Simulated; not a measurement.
An input:

```yaml
crystal:
  lattice:
    - [-2.9411479675, 2.9448865149, 1.1926408898]
    - [2.9448865149, -2.9411479675, 1.1926408898]
    - [1.5957785262, 1.5957785262, -1.1857937335]
  atoms:
    - { symbol: Fe, position: [0.000128511, 0.999871489, 0.0], spin: 2.328 }
    - { symbol: Fe, position: [0.749871489, 0.250128511, 0.5], spin: 2.328 }
hamiltonian:
  xc: pbesol
  pseudopotentials:
    kind: paw
    paw:
      Fe: "pseudopotentials/Fe.paw"
basis:
  ecutwfc: 420
  fft_grid_basis: typed
kpoints:
  mp_grid: { grid: [25, 25, 23], shift: [0, 0, 0] }
magnetization:
  spin_polarized: true
scf:
  occupations: { method: fermi_dirac, width: 0.05 }
```

Output

```
Warning: the record states the generating functional pbe (its physics header spells it `PBE`), which answers neither for hamiltonian.xc's functional nor for the pbesol family's — results may be inconsistent (PPs are generated against a specific XC)
Engine: dft, aarch64-unknown-linux-gnu
Pseudopotentials: kind: paw
Pseudopotential: Fe, paw, valence charge 16, recommended cutoff 420 eV (normal) 
Functional definition: PBEsol
  exchange = pbesol_x
  correlation = pbesol_c
Crystal: 2 atoms, lattice volume = 22.431 Å³
Basis set: ecut = 420 eV, 429 PW (Γ)
Bands: 23, of which v1, the nominal top of the filled ones, is band 16 counted from 1 (15 counted from 0)
Symmetry: 4 space group operations
Space group: C2/c (ITA 15), of the structure as read, at distance tolerance 2.8e-5 Å
Magnetic group: BNS 15.85 (UNI 92), of the structure as read, at distance tolerance 2.8e-5 Å
k-points: 3744 of 14375
Non-local potential: Fe, projectors of the file, l = 0: 3, l = 1: 2, l = 2: 3, l = 3: 1
PAW form: soft (Blöchl's): semilocal exchange-correlation on the pseudo side does not see the compensation charge
PAW frozen core: Fe, regenerated for the run's functional, and the local potential with it (the file was generated under x = pbe(κ = 0.804, μ = 0.2195149727645171), c = pbe(β = 0.06672455060314922))
PAW one-centre angular grid: Fe, 590 points (default); XC on 64 Gauss nodes
Initial density: superposition of atomic densities (chi_scale 0.1, normalization cell)
Starting moments: Σ|m| = 4.656 μB on 2 of 2 sites
Initial wavefunctions: pseudopotential atomic-orbital guess
Functional: x = pbesol(κ = 0.804, μ = 0.12345679012345678), c = pbesol(β = 0.046)
SCF iter   1: F=—  HF=-8897.738985 eV  |F-HF|=—  |Δ(HF+E_count)|=         —  Δρ=1.10e-1 (↑1.10e-1 ↓6.15e-2)  dr2=3.72e0  dr2_m=3.16e-1  M=3.617 μB ∫|m|=3.655 μB  β_m=0.30  ethr=3.10e-3  ⟨swp⟩=5.2  Hψ=643810  notcnv=0
Mixer restart at iter 1: flushing history
SCF iter   2: F=—  HF=-8896.383821 eV  |F-HF|=—  |Δ(HF+E_count)|=    1.36e0  Δρ=5.80e-2 (↑1.72e-2 ↓5.80e-2)  dr2=3.42e-1  dr2_m=2.71e-1  M=4.401 μB ∫|m|=4.470 μB  β_m=0.32  ethr=3.10e-3  ⟨swp⟩=3.2  Hψ=363527  notcnv=0  defer=7888
SCF iter   3: F=—  HF=-8896.616105 eV  |F-HF|=—  |Δ(HF+E_count)|=   2.32e-1  Δρ=5.31e-2 (↑5.31e-2 ↓3.94e-2)  dr2=3.44e-2  dr2_m=4.28e-1  M=4.679 μB ∫|m|=4.777 μB  β_m=0.55  ethr=1.07e-3  ⟨swp⟩=2.1  Hψ=257314  notcnv=0  defer=7888
SCF iter   4: F=—  HF=-8897.235725 eV  |F-HF|=—  |Δ(HF+E_count)|=   6.20e-1  Δρ=2.63e-2 (↑2.63e-2 ↓1.69e-2)  dr2=2.26e-2  dr2_m=9.37e-2  M=4.666 μB ∫|m|=4.795 μB  β_m=0.80  ethr=1.07e-4  ⟨swp⟩=3.0  Hψ=379450  notcnv=0  defer=8747
SCF iter   5: F=—  HF=-8897.408120 eV  |F-HF|=—  |Δ(HF+E_count)|=   1.72e-1  Δρ=1.09e-2 (↑1.09e-2 ↓1.56e-3)  dr2=1.96e-2  dr2_m=5.97e-3  M=4.680 μB ∫|m|=4.839 μB  β_m=0.79  ethr=7.06e-5  ⟨swp⟩=2.4  Hψ=295685  notcnv=0  defer=9379
SCF iter   6: F=—  HF=-8897.405055 eV  |F-HF|=—  |Δ(HF+E_count)|=   3.06e-3  Δρ=2.61e-3 (↑2.61e-3 ↓1.64e-3)  dr2=2.33e-3  dr2_m=8.54e-5  M=4.624 μB ∫|m|=4.786 μB  β_m=0.87  ethr=6.12e-5  ⟨swp⟩=2.5  Hψ=325275  notcnv=0  defer=9490
SCF iter   7: F=—  HF=-8897.404778 eV  |F-HF|=—  |Δ(HF+E_count)|=   2.78e-4  Δρ=1.58e-3 (↑1.58e-3 ↓5.19e-4)  dr2=8.80e-4  dr2_m=8.77e-5  M=4.631 μB ∫|m|=4.794 μB  β_m=0.67  ethr=7.27e-6  ⟨swp⟩=2.0  Hψ=229291  notcnv=0  defer=9477
SCF iter   8: F=—  HF=-8897.404519 eV  |F-HF|=—  |Δ(HF+E_count)|=   2.58e-4  Δρ=6.26e-4 (↑6.26e-4 ↓2.89e-4)  dr2=2.12e-5  dr2_m=4.15e-5  M=4.635 μB ∫|m|=4.799 μB  β_m=0.62  ethr=2.75e-6  ⟨swp⟩=2.0  Hψ=214074  notcnv=0  defer=9477
SCF iter   9: F=—  HF=-8897.404551 eV  |F-HF|=—  |Δ(HF+E_count)|=   3.17e-5  Δρ=1.27e-4 (↑1.27e-4 ↓1.07e-4)  dr2=1.25e-7  dr2_m=2.76e-6  M=4.636 μB ∫|m|=4.799 μB  β_m=0.76  ethr=6.64e-8  ⟨swp⟩=2.2  Hψ=256275  notcnv=0  defer=9479
SCF iter  10: F=—  HF=-8897.404551 eV  |F-HF|=—  |Δ(HF+E_count)|=   2.20e-7  Δρ=1.85e-5 (↑1.08e-5 ↓1.85e-5)  dr2=1.17e-7  dr2_m=9.62e-9  M=4.636 μB ∫|m|=4.799 μB  β_m=0.87  ethr=3.91e-10  ⟨swp⟩=2.0  Hψ=294481  notcnv=0  defer=9479
SCF iter  11: F=—  HF=-8897.404551 eV  |F-HF|=—  |Δ(HF+E_count)|=   1.30e-7  Δρ=4.99e-6 (↑4.99e-6 ↓2.79e-6)  dr2=9.53e-9  dr2_m=2.97e-10  M=4.636 μB ∫|m|=4.799 μB  β_m=0.89  ethr=3.67e-10  ⟨swp⟩=2.1  Hψ=225955  notcnv=0  defer=9479
SCF iter  12: F=-8897.404551 eV  HF=-8897.404551 eV  |F-HF|=4.91e-11  |Δ(HF+E_count)|=   2.22e-9  Δρ=4.03e-7 (↑4.03e-7 ↓2.76e-7)  dr2=5.34e-11  dr2_m=3.79e-12  M=4.636 μB ∫|m|=4.799 μB  ethr=2.98e-11  ⟨swp⟩=1.0  Hψ=430444  notcnv=0
SCF 1 converged in 12 iterations: F = -8897.404551 eV  dr2 = 5.34e-11
SCF converged after 12 iterations
Magnetization: 4.6357 μB (18.3179 up, 13.6821 down)
Absolute magnetization: 4.7990 μB (∫|ρ↑−ρ↓|, with the PAW one-centre terms)
Spin contamination: 0.0623 ħ² per cell (⟨S²⟩ above its minimum at these occupations)
Per-site moments (μB) at R_I (Å): [(2.3302878784271277, 0.9839311511565767), (2.3302878784271273, 0.9839311511565767)]
Free energy (F): -8897.404551 eV
Harris-Foulkes:  -8897.404551 eV  (|F-HF|=4.91e-11)
Internal energy: -8897.387670 eV  (E = F + TS)
E sigma→0 (E₀):  -8897.396110 eV
Entropy (-TS):   -0.016881 eV (-8.441 meV/atom)
Fermi energy:    18.765409 eV
--- Per-component energies (eV) ---
  E_band       = -415.280493
  E_kinetic    = 702.525944
  E_local      = -4110.355552  (includes V_loc(G=0)·N_el)
  E_nonlocal   = 440.709817
  E_hartree    = 1725.513059
  E_xc         = -234.528020
  E_vxc        = -303.253398  (∫ρ·V_xc dr)
  E_paw        = -2670.572094  (= ΣΔE_a)
  E_vpaw       = -595.934614  (= ΣTr[D̂ρ^β])
  E_aug_tail   = 0.001733  (compensation charges beyond the density's cutoff)
  E_ewald      = -4751.040959
  E_core_change = 0.358403  (= ΣΔE_core)
  E_smearing   = -0.016881  (= −TS)
  E_closure    = 0.000000  (closes the sum)
  Σ components = -8897.404551   (vs F -8897.404551, Δ=0.00e0)
```

Run time: the run behind this (2 atoms in its input) took 2.4 min (wall time) on 2 threads (processor not recorded). The program was a development build.
